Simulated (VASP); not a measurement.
# TiO₂: self-consistent run

TiO₂, sheet, 3 atoms in the cell. PBE; PAW potentials O, Ti_sv (PBE set).

The cell is changed on purpose: last atom moved by 0.08 Å along z.

What the run is for: energy.

## Input

INCAR:
```
SYSTEM = TiO2
ALGO = Normal
DIPOL = 0.5 0.5 0.501
EDIFF = 1E-8
EFERMI = MIDGAP
ENCUT = 720
GGA = PE
GGA_COMPAT = .False.
IDIPOL = 3
ISIF = 0
ISMEAR = 0
LASPH = .True.
LCHARG = .False.
LDIPOL = .True.
LREAL = .False.
LWAVE = .False.
NBANDS = 34
NELM = 120
PREC = Accurate
SIGMA = 0.03
```

KPOINTS:
```
Automatic mesh
0
Gamma
  17 17 1
  0 0 0
```

POSCAR:
```
TiO2
1.0
    2.9946624030      0.0000000000      0.0000000000
    1.4973312015      2.5934537167      0.0000000000
    0.0000000000      0.0000000000     17.9352701432
O Ti
2 1
Direct
    0.0000000000      0.0000000000      0.5539515200
    0.6666666700      0.6666666700      0.4460484800
    0.3333333300      0.3333333300      0.5044604800
```

Commands:
```
cat potpaw_PBE.64/O/POTCAR potpaw_PBE.64/Ti_sv/POTCAR > POTCAR
mpirun -np 1 vasp_std > vasp.out
```

## Result

- Gap on the mesh (eV): 2.613
- Fermi level (eV): -4.120

Levels at the zone centre (eV from the valence top there):

| 1 | 2 | 3 |
|---|---|---|
| 0.000 | 0.000 | 2.745 |

The largest force is 2.113 eV/A.

Limits: The sheet's bonds weren't relaxed.

VASP 6.6.1 took 216 s on 1 core (Intel Xeon 6975P-C (Granite Rapids)), a shared host.
